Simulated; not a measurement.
## LaBi: the change of energy less free atoms and pressure with volume scale

Periodic Kohn-Sham DFT of a crystal at fixed atoms, scaled to volume_scale times the given cell; pressure positive in compression, energy less spherical unpolarised free atoms, largest_vzz the field gradient of largest size among the nuclei. The results are calculated, by an electronic-structure code.

The cell before it is scaled or strained (space group F-43m, No. 216):
```
CELL_PARAMETERS angstrom
0.00000 3.70370 3.70370
3.70370 0.00000 3.70370
3.70370 3.70370 0.00000
ATOMIC_POSITIONS crystal
La 0.00000 0.00000 0.00000
Bi 0.25000 0.25000 0.25000
```

Settings of every row: method all-electron LAPW; functional PBE; relativity scalar; k mesh 10x10x10; filling fermi-dirac; smearing width 0.05 eV; basis error target 1 meV/atom; nucleus gaussian.

Atom start moment: 0 on all atoms.

Limits: no spin-orbit coupling on heavy atoms; the cell comes from a prototype or a list of computed structures and needn't be the stable phase.

```
row  volume scale  V (Å³/atom)  energy less free atoms (eV/atom)  pressure (GPa)
  1          0.96       48.773                           -4.8798            1.32
  2          0.98       49.789                                 ?               ?
  3             1       50.804                           -4.8879           0.013
  4          1.02       51.821                           -4.8862          -0.546
  5          1.04       52.837                           -4.8811          -1.051
```

Question: what energy less free atoms and pressure should row 2 give?

Worked fit of energy less free atoms. Take u = (V_r/V)^(2/3) − 1 with V_r = 51.312 Å³ an atom, which is twice the finite (Eulerian) strain; such expansions in the strain, on which the Birch-Murnaghan equation of state is built, carry the rest volume and the bulk modulus. The shown rows have u = 0.03441, 0.00666, -0.00656, -0.01934. Least squares give energy less free atoms = −4.88749 − 0.131 × u + 10.305 × u² eV/atom; a straight line predicts inner rows, each left out in turn, worse (root mean square 0.0046 against 2.2e-05 eV/atom). All shown rows lie on it to the printed digit. Its lowest point lies at u = 0.0064, or V = 50.83 Å³ an atom, and the curvature there gives the bulk modulus at fixed shape and fractions, B = (4/9)(1 + u)² E″(u)/V = 29.2 GPa. The withheld row has u = 0.02029, so the fit gives −4.88749 − 0.131 × (0.02029) + 10.305 × (0.02029)² = -4.8859 eV/atom.

The calculation gave -4.8859 eV/atom. The fit meets it to the printed digit.

Worked fit of pressure. Take u = (V_r/V)^(2/3) − 1 with V_r = 51.312 Å³ an atom, which is twice the finite (Eulerian) strain; such expansions in the strain, on which the Birch-Murnaghan equation of state is built, carry the rest volume and the bulk modulus. The shown rows have u = 0.03441, 0.00666, -0.00656, -0.01934. Least squares give pressure = −0.2737 + 42.382 × u + 114.23 × u² GPa; a straight line predicts inner rows, each left out in turn, worse (root mean square 0.051 against 0.0017 GPa). The rows lie off it by 0.000, -0.001, 0.001, 0.000. The pressure vanishes at u = 0.0063, or V = 50.83 Å³ an atom, and there the bulk modulus at fixed shape and fractions is B = −V dP/dV = (2/3)(1 + u) dP/du = 29.4 GPa. The withheld row has u = 0.02029, so the fit gives −0.2737 + 42.382 × (0.02029) + 114.23 × (0.02029)² = 0.633 GPa.

The calculation gave 0.633 GPa. The fit meets it to the printed digit.

Cost: 5 timed runs behind this (inputs of 2 atoms) took 21 to 30 s of wall time each (median 23 s), on one thread (processor not recorded). The program was a development build.
